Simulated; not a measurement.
input.yaml

```yaml
crystal:
  lattice:
    - [-2.9933185486, 2.9928500284, 1.152177743]
    - [2.9928500284, -2.9933185486, 1.152177743]
    - [1.6750877957, 1.6750877957, -1.1530358386]
  atoms:
    - { symbol: V, position: [6.6417e-06, 0.9999933583, 1.0] }
    - { symbol: V, position: [0.7499933583, 0.2500066417, 0.5] }
hamiltonian:
  xc: pbesol
  pseudopotentials:
    kind: paw
    paw:
      V: "pseudopotentials/V.paw"
basis:
  ecutwfc: 420
  fft_grid_basis: typed
kpoints:
  mp_grid: { grid: [17, 17, 14], shift: [0, 0, 0] }
magnetization:
  spin_polarized: false
scf:
  occupations: { method: fermi_dirac, width: 0.1 }
  lower_state_search: "off"
output:
  stress: true
```

Output

```
Warning: the record states the generating functional pbe (its physics header spells it `PBE`), which answers neither for hamiltonian.xc's functional nor for the pbesol family's — results may be inconsistent (PPs are generated against a specific XC)
Engine: dft, aarch64-unknown-linux-gnu
Pseudopotentials: kind: paw
Pseudopotential: V, paw, valence charge 13, recommended cutoff 420 eV (normal) 
Functional definition: PBEsol
  exchange = pbesol_x
  correlation = pbesol_c
Crystal: 2 atoms, lattice volume = 23.103 Å³
Basis set: ecut = 420 eV, 443 PW (Γ)
Bands: 17, of which v1, the nominal top of the filled ones, is band 13 counted from 1 (12 counted from 0)
Symmetry: 4 space group operations
Space group: C2/c (ITA 15), of the structure as read, at distance tolerance 2.8e-5 Å
k-points: 1080 of 4046
Non-local potential: V, projectors of the file, l = 0: 3, l = 1: 2, l = 2: 3, l = 3: 1
PAW form: soft (Blöchl's): semilocal exchange-correlation on the pseudo side does not see the compensation charge
PAW frozen core: V, regenerated for the run's functional, and the local potential with it (the file was generated under x = pbe(κ = 0.804, μ = 0.2195149727645171), c = pbe(β = 0.06672455060314922))
PAW one-centre angular grid: V, 590 points (default); XC on 64 Gauss nodes
Initial density: superposition of atomic densities (neutral atoms: chi_scale 0, normalization atom), corrected by the library's trained network
Initial wavefunctions: pseudopotential atomic-orbital guess
Functional: x = pbesol(κ = 0.804, μ = 0.12345679012345678), c = pbesol(β = 0.046)
SCF iter   1: F=—  HF=-5770.127950 eV  |F-HF|=—  |Δ(HF+E_count)|=         —  Δρ=7.26e-3  dr2=6.48e-3  ethr=1.77e-3  ⟨swp⟩=4.0  Hψ=68116  notcnv=0
SCF iter   2: F=—  HF=-5770.126316 eV  |F-HF|=—  |Δ(HF+E_count)|=   1.63e-3  Δρ=3.30e-3  dr2=1.39e-3  ethr=2.49e-5  ⟨swp⟩=2.0  Hψ=35512  notcnv=0
SCF iter   3: F=—  HF=-5770.126095 eV  |F-HF|=—  |Δ(HF+E_count)|=   2.21e-4  Δρ=6.11e-4  dr2=3.68e-5  ethr=5.35e-6  ⟨swp⟩=2.5  Hψ=30264  notcnv=0
SCF iter   4: F=—  HF=-5770.126094 eV  |F-HF|=—  |Δ(HF+E_count)|=   1.01e-6  Δρ=1.30e-4  dr2=2.38e-6  ethr=1.41e-7  ⟨swp⟩=2.0  Hψ=32595  notcnv=0
SCF iter   5: F=—  HF=-5770.126094 eV  |F-HF|=—  |Δ(HF+E_count)|=   1.94e-7  Δρ=2.37e-5  dr2=1.15e-7  ethr=9.17e-9  ⟨swp⟩=2.9  Hψ=31949  notcnv=0
SCF iter   6: F=—  HF=-5770.126094 eV  |F-HF|=—  |Δ(HF+E_count)|=   1.12e-7  Δρ=2.02e-5  dr2=3.40e-7  ethr=3.85e-10  ⟨swp⟩=4.0  Hψ=56088  notcnv=0
SCF iter   7: F=-5770.126094 eV  HF=-5770.126094 eV  |F-HF|=1.38e-10  |Δ(HF+E_count)|=   9.15e-8  Δρ=1.15e-6  dr2=2.25e-10  ethr=3.85e-10  ⟨swp⟩=2.0  Hψ=63445  notcnv=0
SCF 1 converged in 7 iterations: F = -5770.126094 eV  dr2 = 2.25e-10
SCF converged after 7 iterations
Free energy (F): -5770.126094 eV
Harris-Foulkes:  -5770.126094 eV  (|F-HF|=1.38e-10)
Internal energy: -5770.053896 eV  (E = F + TS)
E sigma→0 (E₀):  -5770.089995 eV
Entropy (-TS):   -0.072198 eV (-36.099 meV/atom)
Fermi energy:    19.764586 eV
--- Per-component energies (eV) ---
  E_band       = -206.034926
  E_kinetic    = 683.121919
  E_local      = -1586.174669  (includes V_loc(G=0)·N_el)
  E_nonlocal   = -85.019546
  E_hartree    = 757.769914
  E_xc         = -262.091476
  E_vxc        = -333.940677  (∫ρ·V_xc dr)
  E_paw        = -2175.777818  (= ΣΔE_a)
  E_vpaw       = -399.562695  (= ΣTr[D̂ρ^β])
  E_aug_tail   = 0.000526  (compensation charges beyond the density's cutoff)
  E_ewald      = -3102.182104
  E_core_change = 0.299358  (= ΣΔE_core)
  E_smearing   = -0.072198  (= −TS)
  E_closure    = 0.000000  (closes the sum)
  Σ components = -5770.126094   (vs F -5770.126094, Δ=0.00e0)
--- Stress (GPa, compression-positive) ---
       30.786638       0.202421       0.015528
        0.202421      30.786638       0.015528
        0.015528       0.015528      31.487389
  P = ⅓ Tr σ = 31.0202 GPa (310.202 kbar)
```

Run time: the PBEsol equation of state behind this (2 atoms in its input) needed 17 s (wall time) on 2 threads of Arm Neoverse V1. The host was shared, and the program was a development build.
